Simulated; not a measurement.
IrO2 (CdI2-type structure)

The computed numbers are results of PBEsol, scalar-relativistic (collinear spin) in a plane-wave PAW code at 420 eV, 12×12×8 k-mesh, Gaussian smearing of 0.05 eV. The datasets are the program's generated set soft_2.

```
Ir O
1.0
     3.11767    0.00000    0.00000
    -1.55884    2.69998    0.00000
     0.00000    0.00000    4.49006
Ir O
1 2
Direct
  0.00000 0.00000 0.00000
  0.33333 0.66667 0.19584
  0.66667 0.33333 0.80416
```

The start was a prototype's sites filled with these elements. The Crystallography Open Database lists the compound in space group P42/mnm, so this is a trial structure.

Magnetic state: non-magnetic, site spin moments none.

The cell above was scaled in volume, and shape and atoms were relaxed at each volume within its symmetry. Energies are counted from the cell above.

At this volume the pressure is 0.04 GPa.

```csv
V (Å³/atom),ΔE (meV/atom),P (GPa)
12.09,1.0,0.74
12.35,0.3,0.39
12.60,0.0,0.04
12.85,0.0,-0.09
13.10,0.3,-0.17
```

Task: Can a bulk modulus be trusted from these points?

Result: No. The energies are smooth (scatter 0.00 meV/atom), but the fit's B0′ of 20.6 is out of the usual range: the curve is too flat or too lopsided over this range, as for soft or weakly bound crystals, and a third-order form can't fix it.

No spin–orbit coupling, a notable omission for heavy elements. The starting moments died out; a magnetic state reached from other starts isn't excluded. The structure is built of weakly bound layers, and this functional has no dispersion term, so their spacing and all that hangs on it (volume, the soft elastic constants, low modes, dielectric constants) are poorly given. The run is a metal.

Timing: 5 of the runs behind this (inputs of 3 atoms) took 12 to 31 s of wall time each (median 22 s), on 4 threads (processor not recorded). The program was a development build.
